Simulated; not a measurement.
input.yaml

```yaml
crystal:
  lattice:
    - [12.0, 0.0, 0.0]
    - [0.0, 12.3, 0.0]
    - [0.0, 0.0, 12.6]
  atoms:
    - { symbol: I, position: [0.5, 0.5, 0.3936507937] }
    - { symbol: I, position: [0.5, 0.5, 0.6063492063] }
hamiltonian:
  xc: pbesol
  pseudopotentials:
    kind: paw
    paw:
      I: "pseudopotentials/I.paw"
basis:
  ecutwfc: 420
  fft_grid_basis: typed
kpoints:
  mp_grid: { grid: [1, 1, 1], shift: [0, 0, 0] }
magnetization:
  spin_polarized: false
scf:
  occupations: { method: fermi_dirac, width: 0.01 }
relax:
  max_steps: 60
  f_tol: 0.01
output:
  write_density: true
  write_potential: true
  elf: true
  volumetric_format: npy
```

Output

```
Warning: the record states the generating functional pbe (its physics header spells it `PBE`), which answers neither for hamiltonian.xc's functional nor for the pbesol family's — results may be inconsistent (PPs are generated against a specific XC)
Engine: dft, x86_64-unknown-linux-gnu
Pseudopotentials: kind: paw
Pseudopotential: I, paw, valence charge 17, recommended cutoff 420 eV (normal) 
Functional definition: PBEsol
  exchange = pbesol_x
  correlation = pbesol_c
Crystal: 2 atoms, lattice volume = 1859.760 Å³
Basis set: ecut = 420 eV, 36331 PW (Γ), exchange–correlation on 162×180×180 points (8 copies of the dense FFT grid, shifted against one another)
Bands: 21, of which v1, the nominal top of the filled ones, is band 17 counted from 1 (16 counted from 0)
Symmetry: 8 space group operations
Space group: Pmmm (ITA 47), of the structure as read, at distance tolerance 1.2e-4 Å
k-points: 1
Non-local potential: I, projectors of the file, l = 0: 2, l = 1: 2, l = 2: 2, l = 3: 2
PAW form: soft (Blöchl's): semilocal exchange-correlation on the pseudo side does not see the compensation charge
PAW frozen core: I, regenerated for the run's functional, and the local potential with it (the file was generated under x = pbe(κ = 0.804, μ = 0.2195149727645171), c = pbe(β = 0.06672455060314922))
PAW one-centre angular grid: I, 590 points (default); XC on 64 Gauss nodes
Initial density: superposition of atomic densities (neutral atoms: chi_scale 0, normalization atom), corrected by the library's trained network
Initial wavefunctions: pseudopotential atomic-orbital guess
Functional: x = pbesol(κ = 0.804, μ = 0.12345679012345678), c = pbesol(β = 0.046)
SCF iter   1: F=—  HF=-14863.936177 eV  |F-HF|=—  |Δ(HF+E_count)|=         —  Δρ=3.51e-4  dr2=1.05e-3  ethr=1.77e-3  ⟨swp⟩=9.0  Hψ=128  notcnv=0
SCF iter   2: F=—  HF=-14863.938153 eV  |F-HF|=—  |Δ(HF+E_count)|=   1.98e-3  Δρ=2.47e-4  dr2=1.09e-3  ethr=3.10e-6  ⟨swp⟩=6.0  Hψ=65  notcnv=0
SCF iter   3: F=—  HF=-14863.937970 eV  |F-HF|=—  |Δ(HF+E_count)|=   1.83e-4  Δρ=1.12e-4  dr2=1.04e-4  ethr=3.10e-6  ⟨swp⟩=4.0  Hψ=49  notcnv=0
SCF iter   4: F=—  HF=-14863.938117 eV  |F-HF|=—  |Δ(HF+E_count)|=   1.46e-4  Δρ=3.44e-5  dr2=2.88e-5  ethr=3.05e-7  ⟨swp⟩=5.0  Hψ=47  notcnv=0
SCF iter   5: F=—  HF=-14863.938136 eV  |F-HF|=—  |Δ(HF+E_count)|=   1.88e-5  Δρ=2.26e-5  dr2=1.66e-5  ethr=8.47e-8  ⟨swp⟩=4.0  Hψ=27  notcnv=0
SCF iter   6: F=-14863.938135 eV  HF=-14863.938136 eV  |F-HF|=3.50e-7  |Δ(HF+E_count)|=   1.39e-9  Δρ=5.93e-6  dr2=8.25e-7  ethr=7.35e-9  ⟨swp⟩=9.0  Hψ=158  notcnv=0
SCF 1 converged in 6 iterations: F = -14863.938135 eV  dr2 = 8.25e-7
relax step   1: F+E_penalty+E_count = -14863.93813533 eV  Δ(F+E_penalty+E_count) = +0.000e0 eV  max|allowed force component| = 2.420e-1 eV/Å  Δτ_max = 0.0000 Å  (6 SCF iters, dr2 threshold 2.50e-6 eV, accepted)
Initial density: handed on by an earlier stage of this run
...
NSCF: frozen V_eff on 1 k-points
the band table was solved once a step of the walk had ended and its energy, with any forces and stress, was formed, with the checks that follow a solve (212 applications of the Hamiltonian). They found nothing against the state; the energy, forces and stress were not computed again (output.eigenvalues in the input reference)
WARN: The output density's exchange-correlation potential varies sharply where the density is thin. Do not read a vacuum level from v_tot or v_xc, or from such a field of the output density. On a cell that repeats whose density bears no net charge and no dipole along the vacuum's axis use v_es (v_loc + v_h of the components); under efield.dipole_correction with no amplitude use v_es + v_field, which holds any external_charges[].barrier, or the levels of the report's work_function block, which leave it out; under a non-zero efield.amplitude the vacuum is tilted and has no level; on a cell that repeats and bears such a dipole with no correction it is tilted too, and efield.dipole_correction with no amplitude gives each side of its ramp a level where efield: is served; in a cell that repeats whose density bears a net charge (total_charge, or a fill off its count) it is curved and has none; of a slab under crystal.periodic whose density bears no net charge use v_es, which has a level on each side, short of where the two are joined; of another it falls or rises all the way out and has none; of a slab beside external_charges read slab_vacuum_level instead, which it has where they leave it neutral. The grid or the basis barely resolves most such structure, and the values can differ between equally converged runs; as a rule a tighter scf.convergence.dr2_threshold does not remove it. Where the density itself ripples (under the LDA too) a higher basis.ecutwfc lessens it. The files hold the spikes' plane waves up to the density's cutoff. Files: v_tot_of_output_density and the like, and their columns of v_z.tsv (output.write_potential); v_xc_of_output_density and the like, and their columns of v_comp_z.tsv (output.write_potential_components). Measured: with its Gaussian average of σ = 0.25 Å subtracted twice, the exchange-correlation potential is over 0.1 eV at 66 of the grid points where the equally averaged density (valence and model cores) is under 1e-3 e/Å³, and 0.986 eV at the most among them, at an averaged density of 9.4e-7 e/Å³. The input density's (outcome.potential() and, of a run that writes arrays, v_tot and v_xc) is over 0.1 eV, so measured, at 136 points of its own thin density, 0.278 eV at the most. See output.write_potential in the manual, Limitations
SCF converged after 3 iterations
Free energy (F): -14863.940835 eV
Harris-Foulkes:  -14863.940835 eV  (|F-HF|=1.55e-8)
Internal energy: -14863.940835 eV  (E = F + TS)
E sigma→0 (E₀):  -14863.940835 eV
Fermi energy:    -4.850011 eV
--- Per-component energies (eV) ---
  E_band       = -1136.974732
  E_kinetic    = 377.171932
  E_local      = -9784.384019  (includes V_loc(G=0)·N_el)
  E_nonlocal   = -178.508518
  E_hartree    = 4767.093442
  E_xc         = -252.185843
  E_vxc        = -253.770747  (∫ρ·V_xc dr)
  E_paw        = -9471.827226  (= ΣΔE_a)
  E_vpaw       = -831.676108  (= ΣTr[D̂ρ^β])
  E_aug_tail   = 0.000025  (compensation charges beyond the density's cutoff)
  E_ewald      = -322.124913
  E_core_change = 0.824284  (= ΣΔE_core)
  E_smearing   = -0.000000  (= −TS)
  E_closure    = 0.000000  (closes the sum)
  Σ components = -14863.940835   (vs F -14863.940835, Δ=0.00e0)
--- Forces (eV/Å), atoms counted from 1 ---
  atom   1  I      0.00000000     0.00000000     0.00720064
  atom   2  I      0.00000000    -0.00000000    -0.00720064
  max |Σ_I F_I| component: 0.00e0 eV/Å
--- Band table (eV) ---
  k-point 0: bands = ["-50.1365", "-50.0093", "-49.9548", "-49.9548", "-49.9195", "-49.9195", "-49.5629", "-49.5629", "-49.5597", "-49.5597", "-18.4801", "-16.2197", "-9.2001", "-7.4386", "-7.4386", "-5.7853", "-5.7853", "-3.9217", "-0.1857", "0.7243", "0.8651"]
--- Relaxed structure (4 steps of the walk, 4 accepted, 0 SCFs on fresh bases) ---
  F+E_penalty+E_count = -14863.94083529 eV   max|allowed force component| = 7.201e-3 eV/Å
  atoms:
    - { symbol: I, position: [0.5, 0.49999999999999994, 0.3944980468276351] }
    - { symbol: I, position: [0.5, 0.49999999999999994, 0.605501953172365] }
```

The PBEsol relaxation behind this (2 atoms in its input) needed 7.5 s of wall time on 2 threads of AMD EPYC 9R45 (Zen 5). The host was shared, so the time is rough. The program was a development build.
